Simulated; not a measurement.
Geometry optimisation: input, command and trajectory.

```yaml
crystal:
  lattice:
    - [4.4228659003, 0.0, 0.0]
    - [-2.2114329502, 3.8303142273, 0.0]
    - [0.0, 0.0, 4.6678759923]
  atoms:
    - { symbol: Cd, position: [0.0, 0.0, 0.0] }
    - { symbol: P, position: [0.0, 0.0, 0.5] }
    - { symbol: P, position: [0.3333333333, 0.6666666667, 0.0] }
    - { symbol: P, position: [0.6666666667, 0.3333333333, 0.0] }
basis:
  ecutwfc: 420
kpoints:
  mp_grid: { grid: [6, 6, 4] }
hamiltonian:
  xc: pbe
scf:
  occupations: { method: gaussian, width: 0.1 }
  lower_state_search: "off"
output:
  forces: true
  stress: true
  eigenvalues: true
relax:
  adjacent_minimum: "off"
  f_tol: 0.04
  max_steps: 70
  cell: { stress_tol: 0.4 }
```

```bash
dft run input.yaml --threads 1 --pin off --max-ram 2560MiB --backend cpu --events-out ev --progress --plain --runs-dir out
```

Theory: DFT PBE, scalar-relativistic, plane waves, PAW.

Of 5 frames 5 are shown, positions in Å and forces in eV/Å; the SCF threshold varies from step to step. Steps run on the plane waves of an earlier cell, with a Pulay correction in the pressure. The basis is chosen afresh for the last frame, the zero of the energies, and at times for earlier ones too; energy and pressure step there, also at an unchanged geometry. Here that happened at step 5 (-3 meV/atom, 0.2 GPa); the frames before carry an error of that size.

```xyz
4
Lattice="4.4229 0.0000 0.0000 -2.2114 3.8303 0.0000 0.0000 0.0000 4.6679" Properties=species:S:1:pos:R:3:forces:R:3 pbc="T T T" step=1 free_energy_over_end_meV_per_atom=211.41 pressure_GPa=17.34
Cd    0.0000    0.0000    0.0000    0.0000    0.0000    0.0000
P     0.0000    0.0000    2.3339    0.0000    0.0000    0.0000
P     0.0000    2.5535    0.0000    0.0000    0.0000    0.0000
P     2.2114    1.2768    0.0000    0.0000    0.0000    0.0000
4
Lattice="4.6385 0.0000 0.0000 -2.3192 4.0170 0.0000 0.0000 0.0000 4.8883" Properties=species:S:1:pos:R:3:forces:R:3 pbc="T T T" step=2 free_energy_over_end_meV_per_atom=22.39 pressure_GPa=4.27
Cd    0.0000    0.0000    0.0000    0.0000    0.0000    0.0000
P     0.0000    0.0000    2.4442    0.0000    0.0000    0.0000
P     0.0000    2.6780    0.0000    0.0000    0.0000    0.0000
P     2.3192    1.3390    0.0000    0.0000    0.0000    0.0000
4
Lattice="4.7215 0.0000 0.0000 -2.3607 4.0889 0.0000 0.0000 0.0000 4.9635" Properties=species:S:1:pos:R:3:forces:R:3 pbc="T T T" step=3 free_energy_over_end_meV_per_atom=3.68 pressure_GPa=0.97
Cd    0.0000    0.0000    0.0000    0.0000    0.0000    0.0000
P     0.0000    0.0000    2.4817    0.0000    0.0000    0.0000
P     0.0000    2.7259    0.0000    0.0000    0.0000    0.0000
P     2.3607    1.3630    0.0000    0.0000    0.0000    0.0000
4
Lattice="4.7485 0.0000 0.0000 -2.3742 4.1123 0.0000 0.0000 0.0000 4.9941" Properties=species:S:1:pos:R:3:forces:R:3 pbc="T T T" step=4 free_energy_over_end_meV_per_atom=2.56 pressure_GPa=-0.04
Cd    0.0000    0.0000    0.0000    0.0000    0.0000    0.0000
P     0.0000    0.0000    2.4970    0.0000    0.0000    0.0000
P     0.0000    2.7415    0.0000    0.0000    0.0000    0.0000
P     2.3742    1.3708    0.0000    0.0000    0.0000    0.0000
4
Lattice="4.7485 0.0000 0.0000 -2.3742 4.1123 0.0000 0.0000 0.0000 4.9941" Properties=species:S:1:pos:R:3:forces:R:3 pbc="T T T" step=5 free_energy_over_end_meV_per_atom=0.00 pressure_GPa=0.13
Cd    0.0000    0.0000    0.0000    0.0000    0.0000    0.0000
P     0.0000    0.0000    2.4970    0.0000    0.0000    0.0000
P     0.0000    2.7415    0.0000    0.0000    0.0000    0.0000
P     2.3742    1.3708    0.0000    0.0000    0.0000    0.0000
```

The start puts this composition into another compound's structure type, which needn't suit it. At the end the space group is P6/mmm (tolerance 0.05 Å).

Time: 14 s on 1 thread of Arm Neoverse V1 (shared host), peak memory 0.36 GiB.

The k mesh is coarse.